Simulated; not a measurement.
## Telling isomers of C5H6 apart by their spectra

These gas-phase data were calculated for one isomer of C5H6 at r2SCAN-D4/def2-SVP (harmonic, unscaled wavenumbers; equilibrium rotational constants with average atomic masses):

| Item | Value |
| --- | --- |
| rotational constants | 34.85, 2.29, 2.181 GHz |
| all wavenumbers above 1500 cm⁻¹ | 3249, 3195, 3159, 3140, 3119, 3108, 2040, 1680 |

Candidates:

(1) `C=C=CC=C`, a singlet
(2) `C=C1C=CC1`, a singlet
(3) `C1=CCC=C1`, a singlet

**Question.** Which structure fits?

**Answer.** Candidate (1). The band at 2040 cm⁻¹ lies where the C=C=X stretch is expected; (2), (3) have no mode between 1950 and 2350 cm⁻¹.

The same quantities for all candidates:

```tsv
	rotational constants (GHz)	wavenumbers above 1500 cm⁻¹	E above the lowest, r2SCAN-D4/def2-SVP (kcal/mol)
(1)	34.85, 2.29, 2.181	3249, 3195, 3159, 3140, 3119, 3108, 2040, 1680	30.8
(2)	12.4, 4.983, 3.637	3242, 3216, 3185, 3139, 3092, 3032, 1741, 1589	28.8
(3)	8.419, 8.218, 4.268	3232, 3226, 3207, 3197, 3057, 3018, 1638, 1554	0.0
```

Harmonic stretches to hydrogen usually lie a few per cent above observed fundamentals. Each candidate is one conformer. Programs: an electronic-structure code.

Time and hardware: 6 timed runs behind this (inputs of 11 atoms) took 30 s to 5 min of wall time each (median 2.3 min), on 2 threads of AMD EPYC (Zen 3). Launch command: `dft run input.yaml --threads 2 --pin off --max-ram 4350MiB --events-out events.jsonl --progress --plain --runs-dir runs`. The hosts were shared, and the program was a development build.
